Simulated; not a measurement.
**Si3Sn: competing structures**

Method: DFT PBE, scalar-relativistic, plane waves, PAW. All cells share a 420 eV cutoff and Γ-centred k meshes spaced at most about 0.3 Å⁻¹ (about 0.25 or finer for metals, 2π included). No spin polarisation.

Energies over the elements count from the elements' standard structures at the same level, with no fitted energy shifts. The references include grey tin.

All energies are static (0 K, no zero-point motion). The comparison covers the computed candidates alone. The zero gap of P4/mmm at 18.6 Å³/atom may come from the functional, which often closes small gaps.

Invented guesses were relaxed alike, and ends that match in structure were merged. ΔE counts from the first row. Coordination counts Si atoms around Sn (those within 1.25 times the shortest such distance or 1.15 times the sum of covalent radii; a plus sign parts nearer from farther groups; the shortest distance is added where it is long for a bond). The ends were matched against large subsets of the Crystallography Open Database and the Materials Project, so a missing match doesn't prove that a structure is unreported.

| # | reached from | type and space group | atoms | Å³/atom | coordination | ΔE (meV/atom) | gap on mesh (eV) | in databases |
| --- | --- | --- | --- | --- | --- | --- | --- | --- |
| 1 | a relaxed cell, shaken at random and relaxed again | P4/nmm (No. 129) | 8 | 20.7 | Sn 5 | 0 | 0.00 | no match |
| 2 | Si and Sn ordered on hcp sites | P-6m2 (No. 187) | 4 | 19.7 | Sn 6+2 from 3.0 Å | 18 | 0.00 | no match |
| 3 | Si and Sn ordered on fcc sites | P4/mmm (No. 123) | 4 | 18.3 | Sn 10 from 3.1 Å | 78 | 0.00 | no match |
| 4 | Si and Sn ordered on fcc sites | Cmmm (No. 65) | 4 | 18.4 | Sn 10+2 | 244 | 0.00 | no match |
| 5 | Si/Sn ordered on a cell of Sn | P4/mmm (No. 123) | 4 | 18.6 | Sn 4+8 | 266 | 0.00 | no match |
| 6 | Si/Sn ordered on a cell of Al | Cu3Au (L1_2), Pm-3m (No. 221) | 4 | 18.6 | Sn 12 from 3.0 Å | 276 | 0.00 | no match |
| 7 | A15 type (Pm-3n) | A15, Pm-3n (No. 223) | 8 | 18.8 | Sn 12 from 3.0 Å | 325 | 0.00 | no match |
| 8 | Li3N type (P6/mmm) | Li3N, P6/mmm (No. 191) | 4 | 27.4 | Sn 8 | 904 | 0.00 | no match |

The lowest: Space group P4/nmm (No. 129), tetragonal, a = 5.024 Å, c = 6.569 Å. Around Si on a site of symmetry 2mm lie 1 Si at 2.35 Å, 2 Si at 2.56 Å and 2 Sn at 2.72 Å; Si on a site of symmetry 4mm is surrounded by 4 Si at 2.56 Å and 1 Sn at 2.66 Å; Sn has 5 Si at 2.66–2.72 Å. Its energy over the elements is +0.35 eV/atom. The separate elements lie lower, so it is unstable against them. An observed structure of this formula, if there is one, may be missing.

```
Si Sn
1.0
     5.02350    0.00000    0.00000
     0.00000    5.02350    0.00000
     0.00000    0.00000    6.56886
Si Sn
6 2
Direct
  0.00000 0.00000 0.82118
  0.50000 0.00000 0.74456
  0.50000 0.50000 0.17882
  0.50000 0.50000 0.82118
  0.00000 0.00000 0.17882
  0.00000 0.50000 0.25544
  0.00000 0.50000 0.66051
  0.50000 0.00000 0.33949
```

The second: Space group P-6m2 (No. 187), hexagonal, a = 3.569 Å, c = 7.139 Å. Si on a site of symmetry 3m has 3 Si at 2.49 Å, 1 Si at 2.79 Å and 3 Sn at 3.00 Å; Si on a site of symmetry -6m2 has 6 Si at 2.49 Å, 6 Si at 3.57 Å and 2 Sn at 3.57 Å; around Sn lie 6 Si at 3.00 Å, 6 Sn at 3.57 Å and 2 Si at 3.57 Å. Counting Si atoms around Sn, the first has Sn 5 and the second has Sn 6+2 from 3.0 Å. Cells relaxed within their symmetry can be saddle points.

```yaml
crystal:
  lattice:
    - [3.56919, 0.00000, 0.00000]
    - [-1.78459, 3.09101, 0.00000]
    - [0.00000, 0.00000, 7.13942]
  atoms:
    - { symbol: Si, position: [0.33333, 0.66667, 0.69536] }
    - { symbol: Si, position: [0.33333, 0.66667, 0.30464] }
    - { symbol: Si, position: [0.66667, 0.33333, 0.50000] }
    - { symbol: Sn, position: [0.66667, 0.33333, 0.00000] }
```

Some structure types and database cells were kept out of the candidates from the start, so a known form may be missing.
